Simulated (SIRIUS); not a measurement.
Here is a SIRIUS 7.10.0 calculation.

sirius.json

```json
{
  "control": {
    "processing_unit": "cpu",
    "verbosity": 2,
    "num_bands_to_print": 17,
    "print_forces": true,
    "print_stress": true
  },
  "parameters": {
    "electronic_structure_method": "pseudopotential",
    "xc_functionals": ["XC_GGA_X_PBE", "XC_GGA_C_PBE"],
    "gk_cutoff": 8.5,
    "pw_cutoff": 17.0,
    "ngridk": [8, 8, 7],
    "shiftk": [0, 0, 0],
    "smearing": "fermi_dirac",
    "smearing_width": 0.0018374661,
    "num_bands": 17,
    "num_mag_dims": 0,
    "num_dft_iter": 100,
    "energy_tol": 1e-08,
    "density_tol": 1e-06
  },
  "iterative_solver": {
    "type": "davidson",
    "min_tolerance": 1e-09,
    "tolerance_scale": [0.1, 0.25]
  },
  "mixer": {
    "type": "anderson",
    "beta": 0.7,
    "max_history": 8
  },
  "settings": {
    "tol_ne": 1e-10,
    "pseudo_grid_cutoff": 6.5
  },
  "unit_cell": {
    "lattice_vectors": [
      [4.318458831779, -5.214737035427, 0.0],
      [4.318458831779, 5.214737035427, 0.0],
      [0.0, 0.0, 6.829016680128]
    ],
    "atom_coordinate_units": "lattice",
    "atom_types": ["Sn", "S"],
    "atom_files": {
      "S": "S.json",
      "Sn": "Sn.json"
    },
    "atoms": {
      "Sn": [
        [0.0, 0.0, 0.0]
      ],
      "S": [
        [0.5, 0.5, 0.5]
      ]
    }
  }
}
```

Potentials or basis: PseudoDojo 0.4.1 PBE standard (scalar relativistic).

The run is started by

```sh
$ upf_to_json S.upf
$ upf_to_json Sn.upf
$ OMP_NUM_THREADS=1 sirius.scf --input=sirius.json --output=out.json --task=0
```

Q: Predict the pressure.

A: 0.4 GPa.

Q: What does it give for the band gap on the k mesh?

A: None (metal or under the smearing width).

Stress tensor (GPa, compression positive):
```
0.68 0.00 0.00
0.00 0.11 0.00
0.00 0.00 0.43
```

Cost: the PBE single point behind this (2 atoms in its input) took 75 s of wall time on one thread of Arm Neoverse V2. The host was shared, so the time is rough.
